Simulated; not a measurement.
All numbers below come from DFT PBE, scalar-relativistic, plane waves, PAW. Settings: cutoff 420 eV, Γ-centred meshes spaced at most about 0.3 Å⁻¹, and about 0.25 Å⁻¹ or finer for metals (2π included), Gaussian smearing. No spin polarisation in the final relaxations.

All energies are static (0 K, no zero-point motion).

Two forms of SiSn2 were relaxed alike.

A.

```
CELL_PARAMETERS angstrom
0.00000 2.54093 5.81228
2.43099 0.00000 5.81228
2.43099 2.54093 0.00000
ATOMIC_POSITIONS crystal
Si 0.00000 0.00000 0.00000
Sn 0.35827 0.35827 0.64173
Sn 0.64173 0.64173 0.35827
```

B.

```
CELL_PARAMETERS angstrom
3.27114 0.00000 0.00000
-1.63557 2.83289 0.00000
0.00000 0.00000 15.48868
ATOMIC_POSITIONS crystal
Si 0.33333 0.66667 0.65804
Si 0.33333 0.66667 0.34196
Sn 0.66667 0.33333 0.81054
Sn 0.66667 0.33333 0.18946
Sn 0.66667 0.33333 0.50000
Sn 0.33333 0.66667 0.00000
```

Question: Which is lower in energy, and by how much?

Answer: A is lower, by 76 meV/atom. A has space group Fmmm (No. 69), 23.9 Å³/atom and no gap on its mesh; B has Si and Sn ordered on hcp sites, space group P-6m2 (No. 187), 23.9 Å³/atom and no gap. Counting Si atoms around Sn (those within 1.25 times the shortest such distance or 1.15 times the sum of covalent radii; the shortest distance is added where it is long for a bond; a slash parts the counts of unlike sites), A has Sn 4 and B has Sn 3 from 3.0 Å/6 from 3.1 Å/2+12 from 5.3 Å. Even the lower one lies +0.30 eV/atom against the reference forms of the elements (uncorrected), so neither is stable at this level. In A, around Si lie 8 Sn at 2.94–3.03 Å and 4 Si at 3.52 Å; Sn is surrounded by 4 Si at 2.94–3.03 Å, 1 Sn at 3.30 Å and 8 Sn at 3.50–3.58 Å. In B, Si has 6 Sn at 3.02–3.09 Å and 6 Si at 3.27 Å; Sn on a site of symmetry 3m is surrounded by 3 Si at 3.02 Å, 6 Sn at 3.27 Å and 3 Sn at 3.49 Å; Sn on a site of symmetry -6m2 has 6 Si at 3.09 Å and 6 Sn at 3.27 Å; 1 more site not described. Both come from invented guesses. A third cell relaxed alike, in P-3m1, lies 106 meV/atom below the lower of the two.

Cells relaxed within their symmetry can be saddle points.

A's advantage over B comes at practically equal volume, so packing density doesn't explain it. The more likely source is the way the atoms are distributed: in A every Sn has close Si neighbours, whereas B contains a Sn layer with none, and A's shortest Si–Sn contacts are also slightly shorter. Even these contacts are well beyond a normal Si–Sn single bond, which suggests delocalised, metallic bonding rather than directed electron-pair bonds.

That also accounts for the unfavourable energy against the elements. Group 14 atoms gain most from tetrahedral sp³ bonding, which both dense arrangements give up, while the small electronegativity difference offers little ionic compensation and the size mismatch adds strain. The result fits the well-known near-immiscibility of solid Si and Sn.

The ordering of A and B doesn't identify a ground state for this composition, since the P-3m1 cell is lower than both, yet it too remains above the elements. Whether compression would favour such dense forms over separated Si and Sn isn't shown.

Run times: 3 of the runs behind this (PBE cell relaxation; inputs of 3 to 6 atoms) needed 4.8 to 11 min of wall time each, on one thread of Intel Xeon at 2.5 GHz (Skylake/Cascade Lake). Launch command: `dft run input.yaml --threads 1 --pin off --max-ram 2560MiB --backend cpu --events-out ev --progress --plain --runs-dir out`. The hosts were shared, so the times are rough. The program was a development build.
